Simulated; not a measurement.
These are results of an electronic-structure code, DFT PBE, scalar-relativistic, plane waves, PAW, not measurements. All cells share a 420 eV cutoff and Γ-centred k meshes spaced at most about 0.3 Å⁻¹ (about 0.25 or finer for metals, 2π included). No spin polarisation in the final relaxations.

These are static total energies at zero pressure.

Compare these two cells of SnPbSe2, each relaxed at this level.

A.

```yaml
crystal:
  lattice:
    - [4.38134, 0.00000, 0.00000]
    - [0.00000, 4.33619, 0.00000]
    - [-0.06012, 0.00000, 6.19257]
  atoms:
    - { symbol: Sn, position: [0.47595, 0.50000, 0.51661] }
    - { symbol: Pb, position: [0.99307, 0.00000, 0.00755] }
    - { symbol: Se, position: [0.02800, 0.00000, 0.49742] }
    - { symbol: Se, position: [0.50297, 0.50000, 0.97842] }
```

B.

```yaml
crystal:
  lattice:
    - [4.34378, 0.00000, 0.00000]
    - [0.00000, 4.34378, 0.00000]
    - [0.00000, 0.00000, 6.14358]
  atoms:
    - { symbol: Sn, position: [0.50000, 0.50000, 0.50000] }
    - { symbol: Pb, position: [0.00000, 0.00000, 0.00000] }
    - { symbol: Se, position: [0.00000, 0.00000, 0.50000] }
    - { symbol: Se, position: [0.50000, 0.50000, 0.00000] }
```

**Question.** Which is lower in energy, and by how much?

**Answer.** They are level within the accuracy (4 meV/atom apart, with A the lower in these runs). A has Sn and Pb ordered on rock salt sites, space group Pm (No. 6), 29.4 Å³/atom and a gap of 0.19 eV on its mesh; B has Sn and Pb ordered on rock salt sites, space group P4/mmm (No. 123), 29.0 Å³/atom and a gap of 0.05 eV. Counting Se atoms around Pb and Sn (those within 1.25 times the shortest such distance or 1.15 times the sum of covalent radii; a plus sign parts nearer from farther groups; the shortest distance is added where it is long for a bond), A has Sn 3+3, Pb 6 and B has Sn 6 from 3.1 Å, Pb 6. Both come from invented guesses.

Spin–orbit coupling, which can matter for Pb, is left out. Kohn–Sham gaps at this level usually fall short of measured ones. The missing spin–orbit coupling can work the other way here. Cells relaxed within their symmetry can be saddle points. The Pm cell of SnPbSe2 came from shaking the P4/mmm one.

Time and hardware: of two of the runs behind this (PBE cell relaxation; inputs of 4 atoms), the shorter took 55 s of wall time and the longer 3 min, on one thread of Intel Xeon Platinum 8259CL (Skylake/Cascade Lake). Launch command: `dft run input.yaml --threads 1 --pin off --max-ram 2560MiB --backend cpu --events-out ev --progress --plain --runs-dir out`. The hosts were shared with other jobs. The program was a development build.
